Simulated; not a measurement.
# Energy ranking of La2Zr2O structures

All numbers below come from DFT PBE, scalar-relativistic, plane waves, PAW. Settings: cutoff 420 eV, Γ-centred meshes spaced at most about 0.3 Å⁻¹, and about 0.25 Å⁻¹ or finer for metals (2π included), Gaussian smearing. No spin polarisation.

Energies over the elements count from the elements' standard structures at the same level (O₂ as a molecule), with no fitted energy shifts.

All energies are static (0 K, no zero-point motion). Larger cells and other orderings weren't all tried, so the list isn't exhaustive.

Invented guesses were relaxed alike, and ends that match in structure were merged. ΔE counts from the first row. Coordination counts La or Zr atoms around O (for each partner element, those within 1.25 times its shortest distance or 1.15 times the sum of covalent radii, where it is the nearest in units of that sum or under 1.3; a plus sign parts groups by distance over the sum of covalent radii; the shortest distance is added where it exceeds 1.18 times the sum of covalent radii). The ends were matched against large subsets of the Crystallography Open Database and the Materials Project, so a missing match doesn't prove that a structure is unreported.

```tsv
#	reached from	type and space group	atoms	Å³/atom	coordination	ΔE (meV/atom)	gap on mesh (eV)	in databases
1	BaCd2Sb2 type (P-3m1)	P-3m1 (No. 164)	5	23.7	O 6	0	0.00	no match
2	Sr2ZnAs2 type (P-6m2)	P-6m2 (No. 187)	5	26.3	O 3	129	0.00	no match
3	random cell	P6/mmm (No. 191)	5	38.0	O 2	639	0.00	no match
4	random cell	P4/mmm (No. 123)	5	33.8	O 6	1147	0.00	no match
5	random cell	P6/mmm (No. 191)	5	30.4	O 2+6	1230	0.00	no match
6	Ce2BiO2 type (I4/mmm)	I4/mmm (No. 139)	5	25.4	O 8 from 3.0 Å	1726	0.00	no match
```

The lowest: Space group P-3m1 (No. 164), trigonal, a = 3.415 Å, c = 11.721 Å. Around La lie 6 La at 3.41 Å, 3 Zr at 3.54 Å and 3 La at 3.95 Å; Zr is surrounded by 3 O at 2.31 Å, 3 Zr at 3.12 Å, 6 Zr at 3.41 Å and 3 La at 3.54 Å; O has 6 Zr at 2.31 Å. Its energy over the elements is −0.86 eV/atom. A negative formation energy is needed for stability but isn't enough: competing phases decide. An observed structure of this formula, if there is one, may be missing.

```cif
data_structure
_symmetry_space_group_name_H-M 'P 1'
_symmetry_Int_Tables_number 1
_cell_length_a 3.4145
_cell_length_b 3.4145
_cell_length_c 11.7212
_cell_angle_alpha 90.000
_cell_angle_beta 90.000
_cell_angle_gamma 120.000
_cell_volume 118.35
loop_
_atom_site_label
_atom_site_type_symbol
_atom_site_fract_x
_atom_site_fract_y
_atom_site_fract_z
_atom_site_occupancy
La1 La 0.66667 0.33333 0.64597 1
La2 La 0.33333 0.66667 0.35403 1
Zr1 Zr 0.66667 0.33333 0.10305 1
Zr2 Zr 0.33333 0.66667 0.89694 1
O1 O 0.00000 0.00000 0.00000 1
```

The second: Space group P-6m2 (No. 187), hexagonal, a = 3.558 Å, c = 11.998 Å. Around La lie 3 Zr at 3.38 Å, 6 La at 3.56 Å, 3 O at 3.90 Å and 3 Zr at 3.90 Å; around Zr on its first site lie 6 La at 3.38 Å and 6 Zr at 3.56 Å; Zr on its second site has 3 O at 2.05 Å, 6 Zr at 3.56 Å and 6 La at 3.90 Å; around O lie 3 Zr at 2.05 Å, 6 O at 3.56 Å and 6 La at 3.90 Å. Counting La or Zr atoms around O, the first has O 6 and the second has O 3. Cells relaxed within their symmetry can be saddle points.

```cif
data_structure
_symmetry_space_group_name_H-M 'P-6m2'
_symmetry_Int_Tables_number 187
_cell_length_a 3.5576
_cell_length_b 3.5576
_cell_length_c 11.9983
_cell_angle_alpha 90.000
_cell_angle_beta 90.000
_cell_angle_gamma 120.000
_cell_volume 131.52
loop_
_atom_site_label
_atom_site_type_symbol
_atom_site_symmetry_multiplicity
_atom_site_Wyckoff_symbol
_atom_site_fract_x
_atom_site_fract_y
_atom_site_fract_z
_atom_site_occupancy
La1 La 2 g 0.00000 0.00000 0.72362 1
Zr1 Zr 1 f 0.66667 0.33333 0.50000 1
Zr2 Zr 1 c 0.33333 0.66667 0.00000 1
O1 O 1 e 0.66667 0.33333 0.00000 1
```

Some structure types and database cells were kept out of the candidates from the start, so a known form may be missing.
